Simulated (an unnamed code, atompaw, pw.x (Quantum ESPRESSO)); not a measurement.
**Equation-of-state test of one PAW (atompaw) potential (H)**

```json
{
 "Element": "H (Z = 1)",
 "Generator": "atompaw 4.2.0.5",
 "Type": "PAW",
 "Functional": "PBE",
 "Relativity": "scalar-relativistic",
 "Frozen core": "none",
 "Valence charge": "1",
 "Reference configuration": "1s1",
 "Partial waves": "1s (bound): rc 1.20 bohr; 1s channel at 1.95 Ry: rc 1.40 bohr; 2p channel at 0.15 Ry: rc 1.40 bohr; 2p channel at 0.7 Ry: rc 1.40 bohr",
 "Local potential": "bessel scheme, radius 1.30 bohr",
 "Core correction": "none",
 "Augmentation charge": "sinc compensation charge, radius 1.25 bohr; PAW radius 1.40 bohr; waves and projectors: custom rrkj vanderbiltortho"
}
```

Atomic tests: cutoffs needed: 15 Ry and 25 Ry (the cutoffs (Ry, on a coarse ladder) from which the occupation-weighted sum of valence levels, in a spherical-Bessel basis at the reference potential, stays within 10 and 1 mRy of its value at 400 Ry); ghost test: no extra level below or beside the all-electron valence levels (s, p, d, f tested) (spherical-Bessel basis up to 400 Ry, 20 bohr box); lowest eigenvalue of the overlap operator: 0.97 (s channel).

Crystal test: bcc H in pw.x 7.5, no spin, 18³ k-points, Fermi–Dirac smearing 0.01 Ry, cutoffs 40/400 Ry. The reference is all-electron LAPW (unnamed code) with the same functional, mesh and smearing; V0 and B0 come from Birch–Murnaghan fits to the pressures at five volumes. Errors are pseudo minus all-electron; Δ is the rms difference of the E(V) curves that follow from these fits, minima aligned, over ±6 % about the mean V0. Mesh and smearing are coarse, so the numbers serve the comparison and aren't converged zero-temperature values; the lattice is a test structure that the element need not adopt.

| V (Å³/atom) | P all-electron (GPa) | P pseudo (GPa) |
| --- | --- | --- |
| 2.881 | 3.34 | 4.17 |
| 2.957 | 0.38 | 1.15 |
| 3.033 | -2.27 | -1.56 |
| 3.109 | -4.64 | -4.00 |
| 3.185 | -6.78 | -6.18 |

All-electron: a0 = 1.811 Å (V0 = 2.97 Å³/atom), B0 = 107.8 GPa.

Pseudopotential: mean pressure error (GPa): +0.71; a0 (Å): 1.815; a0 error (%): +0.23; B0 error (%): +0.1; Δ (meV/atom): 0.5.

Question: At the middle volume, how do free energy and pressure move when the wave cutoff is lowered (ecutrho held at 400 Ry)?

Answer:

```csv
cutoff (Ry),shift of F (meV/atom),shift of P (GPa)
18,+72.1,-8.42
24,+19.0,-3.12
32,+1.7,-0.50
```

The run at the middle volume (195 k-points, 7 iterations) took about 2.6 s on one core of a shared host (Intel(R) Xeon(R) Platinum 8559C, 192 threads, 1488 GiB, load 97).
